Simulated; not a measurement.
This is a relaxation of cell and atoms with a plane-wave code on an ordered 4-atom cell of Cd2TeSe on the zincblende lattice (P-4m2); the level of theory is PBE. It starts from a guessed cell.

Input file:
```yaml
crystal:
  lattice:
    - [4.3647457727, 0.0, 0.0]
    - [0.0, 4.3647457727, 0.0]
    - [0.0, 0.0, 6.172682668]
  atoms:
    - { symbol: Se, position: [0.0, 0.0, 0.0] }
    - { symbol: Cd, position: [0.0, 0.5, 0.75] }
    - { symbol: Te, position: [0.5, 0.5, 0.5] }
    - { symbol: Cd, position: [0.5, 0.0, 0.25] }
kpoints:
  mp_grid: { grid: [6, 6, 4] }
hamiltonian:
  xc: pbe
scf:
  occupations: { method: fermi_dirac, width: 0.02 }
relax:
  f_tol: 0.005
  cell: {}
```

The log, with set-up remarks and timings taken out:
```
Pseudopotential: Se, paw, valence charge 16, recommended cutoff 420 eV (normal)
Pseudopotential: Cd, paw, valence charge 20, recommended cutoff 420 eV (normal)
Pseudopotential: Te, paw, valence charge 16, recommended cutoff 420 eV (normal)
Functional definition: PBE
Crystal: 4 atoms, lattice volume = 117.596 Å³
Basis set: ecut = 420 eV, 2301 PW (Γ)
Bands: 44, of which v1, the nominal top of the filled ones, is band 36 counted from 1 (35 counted from 0)
Symmetry: 8 space group operations
Space group: P-4m2 (ITA 115)
k-points: 30 of 144 (time reversal used)
relax step 1: F+E_penalty+E_count = -28959.73872508 eV  max|allowed force component| = 9.913e-1 eV/Å  Δτ_max = 0.0000 Å  P = +6.222 GPa  Ω = 117.596 Å³
relax step 2: F+E_penalty+E_count = -28960.00812024 eV  max|allowed force component| = 5.729e-1 eV/Å  Δτ_max = 0.1936 Å  P = -0.977 GPa  Ω = 135.199 Å³
relax step 3: F+E_penalty+E_count = -28960.06955100 eV  max|allowed force component| = 5.649e-3 eV/Å  Δτ_max = 0.0899 Å  P = -0.625 GPa  Ω = 133.819 Å³
relax step 4: F+E_penalty+E_count = -28960.07423921 eV  max|allowed force component| = 1.276e-2 eV/Å  Δτ_max = 0.0001 Å  P = -0.080 GPa  Ω = 131.906 Å³
relax step 5: F+E_penalty+E_count = -28960.07442347 eV  max|allowed force component| = 1.494e-4 eV/Å  Δτ_max = 0.0020 Å  P = +0.004 GPa  Ω = 131.614 Å³
relax step 6: F+E_penalty+E_count = -28960.07687910 eV  max|allowed force component| = 1.744e-4 eV/Å  Δτ_max = 0.0000 Å  P = -0.010 GPa  Ω = 131.614 Å³  (SCF on a basis re-selected at this cell)
Free energy (F): -28960.076879 eV
Fermi energy:    6.934627 eV
--- Per-component energies (eV) ---
  E_band       = -1728.172223
  E_kinetic    = 1307.227131
  E_local      = -12105.901377
  E_nonlocal   = -838.749843
  E_hartree    = 5898.083780
  E_xc         = -580.911890
  E_vxc        = -644.107073
  E_paw        = -14741.068341
  E_vpaw       = -1242.807991
  E_ewald      = -7898.755569
--- Stress (GPa, compression-positive) ---
       -0.019634       0.000000       0.000000
        0.000000      -0.019634       0.000000
        0.000000       0.000000       0.007873
  P = ⅓ Tr σ = -0.0105 GPa (-0.105 kbar)
--- Relaxed structure (5 steps of the walk, 5 accepted, 1 SCFs on fresh bases) ---
  F+E_penalty+E_count = -28960.07687910 eV   max|allowed force component| = 1.744e-4 eV/Å
  cell:  # Å, volume = 131.6140 Å³
    - [4.540013, 0.000000, 0.000000]
    - [0.000000, 4.540013, 0.000000]
    - [0.000000, 0.000000, 6.385398]
  atoms:
    - { symbol: Se, position: [0.000000, 0.000000, 0.000000] }
    - { symbol: Cd, position: [0.000000, 0.500000, 0.767103] }
    - { symbol: Te, position: [0.500000, 0.500000, 0.500000] }
    - { symbol: Cd, position: [0.500000, 0.000000, 0.232897] }
```

The walk took 5 steps and changed the volume by +11.9 %. The last SCF, on a fresh basis, lies 84.5 meV an atom below the first. Final cell: it is tetragonal, P-4m2 (No. 115); a = 4.540 Å, c = 6.385 Å in the conventional setting, 32.90 Å³ an atom. Around Se lie 4 Cd at 2.71 Å; around Cd lie 2 Se at 2.71 Å and 2 Te at 2.84 Å; around Te lie 4 Cd at 2.84 Å.

No spin polarisation and no zero-point or thermal motion; the cell was built from a prototype and may be hypothetical.

Wall time of the runs with 4 atoms in the input: PBE band structure, 8.5 s; PBE relaxation, 22 s. They ran on 2 threads (processor not recorded). The times give a sense of scale, and aren't a controlled comparison. The program was a development build.
